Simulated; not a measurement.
The calculation used an electronic-structure code, DFT PBE, scalar-relativistic, plane waves, PAW. Settings: cutoff 420 eV, Γ-centred meshes spaced at most about 0.3 Å⁻¹, and about 0.25 Å⁻¹ or finer for metals (2π included), Gaussian smearing. No spin polarisation in the final relaxations.

All energies are static (0 K, no zero-point motion).

Two relaxed structures of Na3Nb2O:

A.

```xyz
6
Lattice="3.1404 0.0000 0.0000 0.0000 3.1404 0.0000 0.0000 0.0000 11.7119" Properties=species:S:1:pos:R:3 pbc="T T T"
Na    1.5702    0.0000   11.3523
Na    0.0000    1.5702   11.3523
Na    0.0000    0.0000    5.0243
Nb    1.5702    1.5702    2.4899
Nb    0.0000    0.0000    8.4608
O     1.5702    1.5702    8.1680
```

B.

```xyz
6
Lattice="2.2387 -6.4671 0.0000 2.2387 6.4671 0.0000 0.0000 0.0000 5.6727" Properties=species:S:1:pos:R:3 pbc="T T T"
Na    2.2387   -1.4414    0.0000
Na    2.2387    1.4414    0.0000
Na    2.2387    0.0000    2.8364
Nb    1.1194   -3.2335    2.8364
Nb    1.1194    3.2335    2.8364
O     0.0000    0.0000    0.0000
```

Problem. Which is lower in energy, and by how much?

Solution. A is lower, by 0.34 eV/atom. A has space group P4mm (No. 99), 19.3 Å³/atom and no gap on its mesh; B has space group Cmmm (No. 65), 27.4 Å³/atom and no gap. The denser one is the lower, and pressure would at first widen the difference. Even the lower one lies +0.58 eV/atom against the reference forms of the elements (uncorrected), so neither is stable at this level. In A, Na on a site of symmetry 2mm has 4 Na at 2.22 Å, 4 Na at 3.14 Å and 4 Nb at 3.25–3.29 Å; Nb on its first site has 4 Nb at 3.14 Å and 8 Na at 3.25–3.37 Å; around O lie 4 Nb at 2.24 Å, 4 O at 3.14 Å, 4 Na at 3.55 Å and 4 Na at 3.85 Å; 2 more sites not described. In B, Na on a site of symmetry m2m has 2 O at 2.66 Å, 1 Na at 2.88 Å, 2 Na at 3.18 Å and 4 Nb at 3.54 Å; Nb has 2 Nb at 2.24 Å and 6 Na at 3.42–3.54 Å; O has 4 Na at 2.66 Å and 4 Na at 3.61 Å; 1 more site not described. Both come from invented guesses. A third cell relaxed alike, in Cmmm, lies 0.43 eV/atom below the lower of the two.

A magnetic state wasn't ruled out in cells without spin, among them P4mm, Cmmm. Cells relaxed within their symmetry can be saddle points.

Cost: 3 of the runs behind this (PBE cell relaxation; inputs of 6 atoms) took 3.5 to 4.6 min of wall time each, on one thread of Intel Xeon Platinum 8259CL (Skylake/Cascade Lake). Launch command: `dft run input.yaml --threads 1 --pin off --max-ram 2560MiB --backend cpu --events-out ev --progress --plain --runs-dir out`. The hosts were shared, and the program was a development build.
